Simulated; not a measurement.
Elements on the sites of an ideal zinc blende lattice, at a guessed lattice constant:

```
CELL_PARAMETERS angstrom
-4.31858 -4.31858 0.00000
0.00000 4.31858 4.31858
-4.31858 4.31858 -4.31858
ATOMIC_POSITIONS crystal
B 0.66667 0.33333 0.33333
B 0.16667 0.33333 0.33333
B 0.50000 0.50000 0.00000
B 0.16667 0.83333 0.33333
N 0.33333 0.16667 0.91667
N 0.83333 0.16667 0.91667
N 0.66667 0.33333 0.58333
N 0.16667 0.33333 0.58333
N 0.50000 0.50000 0.25000
N 0.00000 0.50000 0.25000
N 0.33333 0.66667 0.91667
N 0.83333 0.66667 0.91667
N 0.66667 0.83333 0.58333
N 0.16667 0.83333 0.58333
N 0.50000 0.00000 0.25000
N 0.00000 0.00000 0.25000
Ga 0.50000 0.00000 0.00000
Ga 0.00000 0.00000 0.00000
Ga 0.00000 0.50000 0.00000
Ga 0.66667 0.83333 0.33333
In 0.83333 0.16667 0.66667
In 0.33333 0.16667 0.66667
In 0.83333 0.66667 0.66667
In 0.33333 0.66667 0.66667
```

Cell and atoms were relaxed without symmetry on coarser meshes and computed once more. These are results of an electronic-structure code, DFT PBE, scalar-relativistic, plane waves, PAW, not measurements.

Cutoff 420 eV; k points 4×4×3 on the computed 24-atom cell (Γ-centred); Gaussian smearing, width 0.02 eV; no spin polarisation.

The relaxation ran on 3×3×2 (shifted) and then 3×3×3 k points with a smearing of 0.1 eV, from sites shaken by 0.02 Å.

**Question.** What does the relaxation give?

**Answer.** A volume of 11.98 Å³/atom and a gap on the mesh of 0.84 eV. It lies 0.20 eV/atom below the elements' standard states (static lattices, no corrections for gases). The atoms leave their sites by 0.47 Å (root mean square) and 0.78 Å at most, and the cell stretches by up to 7.3 % at fixed volume.

```
B N Ga In
1.0
    -4.89561   -4.79870   -0.21231
     0.32561    4.68540    4.65349
    -4.50816    4.19893   -4.49263
B N Ga In
4 12 4 4
Direct
  0.74579 0.31599 0.35162
  0.23954 0.27609 0.32702
  0.51080 0.45653 0.03375
  0.05395 0.79680 0.35265
  0.36351 0.21862 0.93607
  0.85871 0.18328 0.93233
  0.69062 0.31228 0.54474
  0.19919 0.32866 0.51234
  0.42396 0.47363 0.21261
  0.92596 0.54660 0.27385
  0.28351 0.72311 0.92077
  0.76087 0.64401 0.96405
  0.65440 0.80318 0.55863
  0.13626 0.82123 0.53455
  0.61301 0.07701 0.25522
  0.09155 0.01268 0.26541
  0.51510 0.03017 0.01597
  0.00624 0.01478 0.02653
  0.98603 0.52033 0.02864
  0.60110 0.79759 0.31754
  0.86222 0.16139 0.64997
  0.34673 0.16853 0.65201
  0.80960 0.64806 0.68232
  0.30903 0.66668 0.65102
```

The gap is read on a mesh, which can miss the band edges, so it can be too wide.

Cost: 2 runs of about 16 core-minutes in all (earlier runs that led there not counted), on Arm Neoverse V2 (shared hosts).